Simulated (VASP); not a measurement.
A run of VASP 6.6.1:

INCAR

```
  PREC = Accurate
  ENCUT = 400
  EDIFF = 1E-7
  ISMEAR = 0
  SIGMA = 0.03
  LREAL = Auto
  LASPH = True
  NELM = 80
  ALGO = Fast
  ISIF = 2
  LWAVE = False
  LCHARG = False
  GGA = MK
  LUSE_VDW = True
  AGGAC = 0.0
  PARAM1 = 0.1234
  PARAM2 = 0.711357
  ZAB_VDW = -1.8867
  ISYM = 0
```

The input KPOINTS:

```
regular mesh
0
Gamma
  1 1 1
```

POSCAR

```
Si8H3
1.0
    7.6805938572      7.6805938572      0.0000000000
   -7.6805938572      7.6805938572      0.0000000000
    0.0000000000      0.0000000000     23.4276500000
Si H
48 18
Direct
    0.6964000000      0.3001000000      0.4068000000
    0.8183000000      0.6799000000      0.4103000000
    0.0608000000      0.9438000000      0.4085000000
    0.3059000000      0.1937000000      0.4308000000
    0.9661000000      0.5366000000      0.4398000000
    0.2119000000      0.7894000000      0.4253000000
    0.4609000000      0.0328000000      0.4451000000
    0.5494000000      0.4474000000      0.4224000000
    0.8796000000      0.3894000000      0.3766000000
    0.8772000000      0.8718000000      0.3743000000
    0.1371000000      0.1269000000      0.3751000000
    0.3779000000      0.3646000000      0.3773000000
    0.1141000000      0.6255000000      0.3776000000
    0.3752000000      0.8901000000      0.3786000000
    0.6049000000      0.1173000000      0.3791000000
    0.6258000000      0.6186000000      0.3758000000
    0.0009000000      0.2519000000      0.3226000000
    0.0058000000      0.7478000000      0.3123000000
    0.2524000000      0.9972000000      0.3133000000
    0.4993000000      0.2491000000      0.3148000000
    0.2492000000      0.4986000000      0.3247000000
    0.4980000000      0.7540000000      0.3239000000
    0.7444000000      0.0022000000      0.3226000000
    0.7513000000      0.4991000000      0.3132000000
    0.8733000000      0.1262000000      0.2644000000
    0.8767000000      0.6252000000      0.2570000000
    0.1259000000      0.8767000000      0.2566000000
    0.3756000000      0.1243000000      0.2572000000
    0.1266000000      0.3751000000      0.2633000000
    0.3742000000      0.6254000000      0.2652000000
    0.6250000000      0.8736000000      0.2632000000
    0.6223000000      0.3752000000      0.2583000000
    0.7503000000      0.2496000000      0.2030000000
    0.7489000000      0.7513000000      0.2023000000
    0.9969000000      0.0031000000      0.2028000000
    0.2490000000      0.2512000000      0.2024000000
    0.0029000000      0.4978000000      0.2022000000
    0.2522000000      0.7479000000      0.2027000000
    0.5019000000      0.9974000000      0.2021000000
    0.4969000000      0.5027000000      0.2031000000
    0.8750000000      0.3750000000      0.1455000000
    0.8750000000      0.8750000000      0.1455000000
    0.1250000000      0.1250000000      0.1455000000
    0.3750000000      0.3750000000      0.1455000000
    0.1250000000      0.6250000000      0.1455000000
    0.3750000000      0.8750000000      0.1455000000
    0.6250000000      0.1250000000      0.1455000000
    0.6250000000      0.6250000000      0.1455000000
    0.9516000000      0.2984000000      0.1067000000
    0.7984000000      0.4516000000      0.1067000000
    0.9516000000      0.7984000000      0.1067000000
    0.7984000000      0.9516000000      0.1067000000
    0.2016000000      0.0484000000      0.1067000000
    0.0484000000      0.2016000000      0.1067000000
    0.4516000000      0.2984000000      0.1067000000
    0.2984000000      0.4516000000      0.1067000000
    0.2016000000      0.5484000000      0.1067000000
    0.0484000000      0.7016000000      0.1067000000
    0.4516000000      0.7984000000      0.1067000000
    0.2984000000      0.9516000000      0.1067000000
    0.7016000000      0.0484000000      0.1067000000
    0.5484000000      0.2016000000      0.1067000000
    0.7016000000      0.5484000000      0.1067000000
    0.5484000000      0.7016000000      0.1067000000
    0.2297000000      0.7703000000      0.4882000000
    0.2554000000      0.2368000000      0.4872000000
```

Potentials or basis: VASP PAW PBE potentials, release 64 (Si, H).

The run is started by

```console
$ cat potpaw_PBE.64/Si/POTCAR potpaw_PBE.64/H/POTCAR > POTCAR
$ mpirun -np 8 vasp_gam > vasp.out
```

Hardware: 8 MPI ranks on AMD EPYC 9R45 96-Core Processor (Zen 5) (shared host).

Estimate the wall time of this run.

It took 4 min on 8 MPI ranks on AMD EPYC 9R45 96-Core Processor (Zen 5) (shared host), peak memory 0.83 GiB a rank. Counts: scf iterations 31, k points 1.
